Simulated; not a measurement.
A plane-wave DFT run (scalar-relativistic PAW potentials unless the input names others): input and command.

```yaml
crystal:
  lattice:
    - [2.76876703, 0.0, 0.0]
    - [0.0, 2.76876703, 0.0]
    - [0.0, 0.0, 2.76876703]
  atoms:
    - { symbol: Zr, position: [0.0, 0.0, 0.0] }
    - { symbol: Nb, position: [0.5, 0.5, 0.5] }
basis:
  ecutwfc: 420
kpoints:
  mp_grid: { grid: [16, 16, 16] }
hamiltonian:
  xc: pbe
scf:
  occupations: { method: gaussian, width: 0.1 }
  max_iter: 100
output:
  forces: true
  eigenvalues: true
  stress: true
relax:
  adjacent_minimum: "off"
  f_tol: 0.01
  max_steps: 80
  cell: { stress_tol: 0.05 }
```

```bash
dft run input.yaml --threads 1 --pin off --max-ram 2560MiB --backend cpu --events-out ev --progress --plain --runs-dir out
```

Abridged log:
```
The last accepted step is kept in <dir> (removed where the run ends without a failure and the disk answers)
Pseudopotentials: kind: paw
Pseudopotential: Zr, paw, valence charge 12, recommended cutoff 420 eV (normal)
Pseudopotential: Nb, paw, valence charge 13, recommended cutoff 420 eV (normal)
Functional definition: PBE
Crystal: 2 atoms, lattice volume = 21.226 Å³
Basis set: ecut = 420 eV, 437 PW (Γ), exchange–correlation on 40×40×40 points (8 copies of the dense FFT grid, shifted against one another)
Bands: 17, of which v1, the nominal top of the filled ones, is band 13 counted from 1 (12 counted from 0)
Symmetry: 48 space group operations
Space group: Pm-3m (ITA 221), of the structure as read, at distance tolerance 2.8e-5 Å
k-points: 165 of 4096
Initial density: superposition of atomic densities (neutral atoms: chi_scale 0, normalization atom), corrected by the library's trained network
Initial wavefunctions: pseudopotential atomic-orbital guess
Functional: x = pbe(κ = 0.804, μ = 0.21951497), c = pbe(β = 0.06672455)
SCF iter   1: F=—  HF=-8727.204898 eV  |F-HF|=—  |Δ(HF+E_count)|=         —  Δρ=4.09e-2  dr2=2.58e-1  ethr=1.77e-3  ⟨swp⟩=5.4  Hψ=14558  notcnv=0
SCF iter   2: F=—  HF=-8727.174232 eV  |F-HF|=—  |Δ(HF+E_count)|=   3.07e-2  Δρ=2.45e-2  dr2=1.09e-1  ethr=1.03e-3  ⟨swp⟩=2.0  Hψ=4768  notcnv=0  defer=71
SCF iter   3: F=—  HF=-8727.146828 eV  |F-HF|=—  |Δ(HF+E_count)|=   2.74e-2  Δρ=1.76e-3  dr2=3.21e-4  ethr=4.35e-4  ⟨swp⟩=2.7  Hψ=5223  notcnv=0  defer=71
SCF iter   4: F=—  HF=-8727.146896 eV  |F-HF|=—  |Δ(HF+E_count)|=   6.87e-5  Δρ=3.40e-4  dr2=1.99e-5  ethr=1.29e-6  ⟨swp⟩=2.1  Hψ=4583  notcnv=0  defer=71
SCF iter   5: F=—  HF=-8727.146881 eV  |F-HF|=—  |Δ(HF+E_count)|=   1.55e-5  Δρ=3.68e-5  dr2=7.96e-8  ethr=7.98e-8  ⟨swp⟩=2.1  Hψ=4022  notcnv=0  defer=71
SCF iter   6: F=-8727.146881 eV  HF=-8727.146881 eV  |F-HF|=1.90e-9  |Δ(HF+E_count)|=   7.34e-8  Δρ=4.27e-6  dr2=2.46e-9  ethr=3.18e-10  ⟨swp⟩=4.3  Hψ=11165  notcnv=0
SCF 1 converged in 6 iterations: F = -8727.146881 eV  dr2 = 2.46e-9
relax step   1: F+E_penalty+E_count = -8727.14688085 eV  Δ(F+E_penalty+E_count) = +0.000e0 eV  max|allowed force component| = 2.892e-30 eV/Å  Δτ_max = 0.0000 Å  P = +242.796 GPa  Ω = 21.226 Å³  (6 SCF iters, dr2 threshold 1.00e-7 eV, accepted)
Crystal: 2 atoms, lattice volume = 24.484 Å³
Basis set: ecut = 420 eV, 461 PW (Γ), exchange–correlation on 40×40×40 points (8 copies of the dense FFT grid, shifted against one another)
Initial density: handed on by an earlier stage of this run
Initial wavefunctions: those handed on with the density
SCF iter   1: F=—  HF=-8730.968217 eV  |F-HF|=—  |Δ(HF+E_count)|=         —  Δρ=9.84e-3  dr2=1.38e-2  ethr=5.36e-5  ⟨swp⟩=1.0  Hψ=17876  notcnv=0
SCF iter   2: F=—  HF=-8730.968540 eV  |F-HF|=—  |Δ(HF+E_count)|=   3.22e-4  Δρ=4.12e-3  dr2=2.63e-3  ethr=5.36e-5  ⟨swp⟩=2.0  Hψ=4697  notcnv=0
   ...
SCF iter   1: F=—  HF=-8735.866623 eV  |F-HF|=—  |Δ(HF+E_count)|=         —  Δρ=5.71e-5  dr2=1.41e-7  ethr=2.91e-8  ⟨swp⟩=3.0  Hψ=20426  notcnv=0
SCF iter   2: F=—  HF=-8735.866623 eV  |F-HF|=—  |Δ(HF+E_count)|=   6.52e-7  Δρ=2.80e-5  dr2=2.94e-8  ethr=5.62e-10  ⟨swp⟩=2.5  Hψ=4839  notcnv=0
SCF iter   3: F=—  HF=-8735.866623 eV  |F-HF|=—  |Δ(HF+E_count)|=   2.45e-7  Δρ=2.36e-6  dr2=3.76e-10  ethr=1.17e-10  ⟨swp⟩=2.4  Hψ=4876  notcnv=0
SCF iter   4: F=-8735.866623 eV  HF=-8735.866623 eV  |F-HF|=2.36e-11  |Δ(HF+E_count)|=   1.84e-9  Δρ=4.23e-7  dr2=1.84e-11  ethr=1.50e-12  ⟨swp⟩=2.0  Hψ=4865  notcnv=0
SCF iter   5: F=-8735.866623 eV  HF=-8735.866623 eV  |F-HF|=1.82e-12  |Δ(HF+E_count)|=  2.55e-11  Δρ=3.91e-8  dr2=2.87e-13  ethr=1.00e-12  ⟨swp⟩=1.0  Hψ=2805  notcnv=0
SCF iter   6: F=-8735.866623 eV  HF=-8735.866623 eV  |F-HF|=0.00e0  |Δ(HF+E_count)|=    0.00e0  Δρ=3.65e-9  dr2=2.45e-15  ethr=1.00e-12  ⟨swp⟩=1.0  Hψ=2805  notcnv=0
SCF iter   7: F=-8735.866623 eV  HF=-8735.866623 eV  |F-HF|=0.00e0  |Δ(HF+E_count)|=  1.82e-12  Δρ=8.73e-10  dr2=1.49e-16  ethr=1.00e-12  ⟨swp⟩=1.0  Hψ=2805  notcnv=0
SCF iter   8: F=-8735.866623 eV  HF=-8735.866623 eV  |F-HF|=3.64e-12  |Δ(HF+E_count)|=  1.82e-12  Δρ=1.72e-10  dr2=7.32e-18  ethr=1.00e-12  ⟨swp⟩=2.0  Hψ=7909  notcnv=0
SCF 12 converged in 8 iterations: F = -8735.866623 eV  dr2 = 7.32e-18
SCF converged after 8 iterations
Free energy (F): -8735.866623 eV
Harris-Foulkes:  -8735.866623 eV  (|F-HF|=3.64e-12)
Internal energy: -8735.846631 eV  (E = F + TS)
E sigma→0 (E₀):  -8735.856627 eV
Entropy (-TS):   -0.019992 eV (-9.996 meV/atom)
Fermi energy:    15.776407 eV
--- Forces (eV/Å), atoms counted from 1 ---
  atom   1  Zr     0.00000000     0.00000000     0.00000000
  atom   2  Nb     0.00000000     0.00000000     0.00000000
--- Stress (GPa, compression-positive) ---
        0.011374       0.000000       0.000000
        0.000000       0.011374       0.000000
        0.000000       0.000000       0.011374
  P = ⅓ Tr σ = 0.0114 GPa (0.114 kbar)
--- Relaxed structure (10 steps of the walk, 10 accepted, 2 SCFs on fresh bases) ---
  F+E_penalty+E_count = -8735.86662345 eV   max|allowed force component| = 5.916e-31 eV/Å   (the final SCF, on the basis selected at the relaxed cell)
  cell:  # Å, volume = 40.5370 Å³
    - [3.43518744, 0.0, 0.0]
    - [0.0, 3.43518744, 0.0]
    - [0.0, 0.0, 3.43518744]
  atoms:
    - { symbol: Zr, position: [0.0, 0.0, 0.0] }
    - { symbol: Nb, position: [0.5, 0.5, 0.5] }
```

One setting here is unusual or wrong in general: a lattice far too small (lattice vectors times 0.800). For this cell it did little harm to the result, because the relaxation undid it: the run converged in 75 SCF iterations over all its steps (reference: 34) with an energy at zero smearing within 0.01 meV/atom of the reference's, a relaxed volume of 20.27 Å³/atom, pressure 0.01 GPa, largest force 0.000 eV/Å, no gap on the mesh. A reference run of the cell with lattice vectors 3.4610 0.0000 0.0000; 0.0000 3.4610 0.0000; 0.0000 0.0000 3.4610 Å and the atoms in their places converged, and the end of its own relaxation has a relaxed volume of 20.27 Å³/atom, pressure 0.00 GPa, largest force 0.000 eV/Å, no gap on the mesh.

It took 44 s on 1 thread of Arm Neoverse V2, on a shared host, peak memory 0.39 GiB.